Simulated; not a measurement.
What DFT gives for RbGaN

```
CELL_PARAMETERS angstrom
5.45062 -0.02445 0.04860
-0.02091 4.62514 -0.01740
0.05899 -0.02468 6.60681
ATOMIC_POSITIONS crystal
N 0.25262 0.00956 0.30672
N 0.76397 0.94543 0.70019
Ga 0.02915 0.01598 0.00357
Ga 0.46179 0.99919 0.00932
Rb 0.25744 0.53099 0.70117
Rb 0.77128 0.49548 0.29166
```

Single point with PBE, no spin polarisation. Cutoff 420 eV, PAW datasets, 4×4×3 (shifted by 0.5, 0.5, 0 steps) k mesh, fermi-dirac filling (width 0.1 eV).

(1) Which element gives electrons and which takes them?

(2) Describe some of the short contacts.

(3) Metal or insulator?

(4) Is the cell too large or too small?

Origin: a cell with some sites substituted, so it need not be a known compound. Caveats: many states at the Fermi level without spin polarisation, so a magnetic state may lie lower; the k mesh is coarse if the cell is a metal; atoms or cell far from equilibrium.

Results:

(1) Bader charges in e: Rb +0.75, Ga +0.26, N -1.07 to -0.96. In the mean Rb gives up most and N takes most.

(2) N–Ga at 2.25 Å: least valence density 0.42 e/Å³ and ELF 0.31 there. Ga–Ga at 2.36 Å: least valence density 0.43 e/Å³ and ELF 0.46 there. Rb–Ga at 3.17 Å: least valence density 0.11 e/Å³ and ELF 0.09 there. These are pseudo-fields; inside the PAW spheres they differ from the all-electron ones.

(3) It is a metal, with about 4.7 states/eV a cell as the mean within 0.25 eV of the Fermi level, mostly N p (74 %) and Ga p (13 %).

(4) The pressure is -3.7 GPa (compression positive), so with the atoms held at these fractions the cell would first shrink; the forces are large, so a full relaxation may end otherwise. The principal stresses -8.7, -4.5, 2.0 GPa differ, so its shape would change too.

Time and hardware: the run behind this (6 atoms in its input) took 30 s on 2 threads (processor not recorded). The program was a development build.
